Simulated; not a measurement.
Runs of the program on GePd. It takes space group Pm-3m (No. 221, cubic). The conventional cell has a = 3.172 Å, b = 3.172 Å, c = 3.172 Å, α = 90.00°, β = 90.00°, γ = 90.00°. Around Ge (site symmetry m-3m) lie 8 Pd at 2.75 Å. Pd (site symmetry m-3m) has 8 Ge at 2.75 Å as nearest neighbours. The cell was built by a generator and needn't be a form met in nature.

```csv
task,level,U,cell,points for each segment of the path,hubbard projectors,double counting,gap on the mesh (eV),pressure (GPa)
band structure,PBE,-,as given,14,-,-,none,0.3
single point,PBE+U,Pd d U = 3 eV,as given,-,ortho-atomic (the default),fll (the default),none,1.1
band structure,LDA,-,as given,14,-,-,none,-9.6
relaxation of cell and atoms,PBE,-,relaxed,-,-,-,none,0.0
single point,PBE+U,Pd d U = 6 eV,as given,-,ortho-atomic (the default),fll (the default),none,(b)
single point,PBE+U,Pd d U = 4 eV,as given,-,ortho-atomic (the default),fll (the default),none,1.6
single point,PBE+U,Pd d U = 8 eV,as given,-,ortho-atomic (the default),fll (the default),none,(a)
band structure,RPBE,-,as given,14,-,-,none,3.4
```

Alike in all rows: potentials or basis built-in PAW; no spin polarisation; k mesh 8 × 8 × 8; cutoff (eV) 420; smearing fermi-dirac 0.05 eV.

Q: Fill in the values left out.

A: (a) 4.1; (b) 2.7.

Caveats: U without spin polarisation on a metal has little footing (some runs); the U is typed as a test and isn't derived for this compound (some runs); the PAW data sets come from PBE, with cores solved anew for the run's functional, which leaves a small shift of forces and pressure (some runs); the plane-wave basis is chosen anew once the cell has moved, so the energies of steps on either side of that aren't comparable (some runs).

A k mesh can miss the band edges, and the runs leave out spin-orbit coupling on Ge, Pd.

A gap of «none» marks a metal or a gap under the smearing width.

Wall-clock times with 2 atoms in the input: PBE+U single point (4 runs), 1.2 to 1.3 s each; PBE band structure, 1.3 s; RPBE band structure, 1.3 s; LDA band structure, 1.6 s; PBE cell relaxation, 2.7 s. They ran on 2 threads of Arm Neoverse V2. Launch command: `dft run input.yaml --threads 2 --pin off --max-ram 5632MiB --backend cpu --events-out ev --progress --plain --runs-dir out`. The times give a sense of scale, and aren't a controlled comparison. The hosts were shared with other jobs. The program was a development build.
